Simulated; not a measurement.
Structure: TiOTe as a Janus 2H monolayer, at its r2SCAN minimum. The sheet's in-plane cell has a = 3.260 Å, b = 3.260 Å (γ = 120.0°), and its outermost atoms lie 2.85 Å apart along the normal. Ti is surrounded by 3 O at 2.02 Å and 3 Te at 2.82 Å; O is surrounded by 3 Ti at 2.02 Å and 1 Te at 2.85 Å; Te is surrounded by 3 Ti at 2.82 Å and 1 O at 2.85 Å and 6 Te at 3.26 Å.

```xyz
3
Lattice="3.2599 0.0000 0.0000 -1.6299 2.8231 0.0000 0.0000 0.0000 30.4587" Properties=species:S:1:pos:R:3 pbc="T T F"
Ti    0.0000    1.8821    9.4520
O     1.6299    0.9410   10.1977
Te    1.6299    0.9410    7.3503
```
The sheet repeats along a and b alone.

The questions ask for values computed with a plane-wave code on this geometry. (Calculated; non-magnetic; the phase may be known or hypothetical.)

(1) Is there a gap with PBE, and of what kind?

(2) How does the gap change from PBE to PBE+SOC (12×12×1)?

(3) Estimate the gap with r2SCAN on 12×12×1.

(4) What do these levels agree on?

## Answers

(1) With PBE the bands overlap by 0.55 eV (counted from 1, band 17 peaks at Γ and band 18 bottoms out at K): no gap.

(2) PBE+SOC gives no gap: the lowest nominally empty band dips 0.61 eV below the top of the last filled one (its bottom at K, the top at Γ), so the cell is a metal or semimetal at this level.

(3) With r2SCAN the bands overlap by 0.42 eV (counted from 1, band 17 peaks at Γ and band 18 bottoms out at K): no gap.

(4) No level opens a gap, but no hybrid is among them, and semilocal functionals can close a real gap.

Only the levels marked +SOC include spin-orbit coupling.

For some runs the program warns that the potential is rough where the density is thin, which bears on empty states near the vacuum.

Cost: 6 timed runs behind this (inputs of 3 atoms) took 2.3 to 20 s of wall time each (median 9 s), on 4 threads of Intel Xeon Platinum 8559C (Emerald Rapids). Of these: PBE band structure, 2.9 s; r2SCAN single point, 4.7 s; PBE relaxation, 18 s; r2SCAN relaxation, 20 s. Launch command: `dft run input.yaml --threads 4 --pin off --max-ram 5529MiB --backend cpu --events-out ev --progress --plain --runs-dir out`. The times give a sense of scale, and aren't a controlled comparison. The hosts were shared, so the times are rough. The program was a development build.
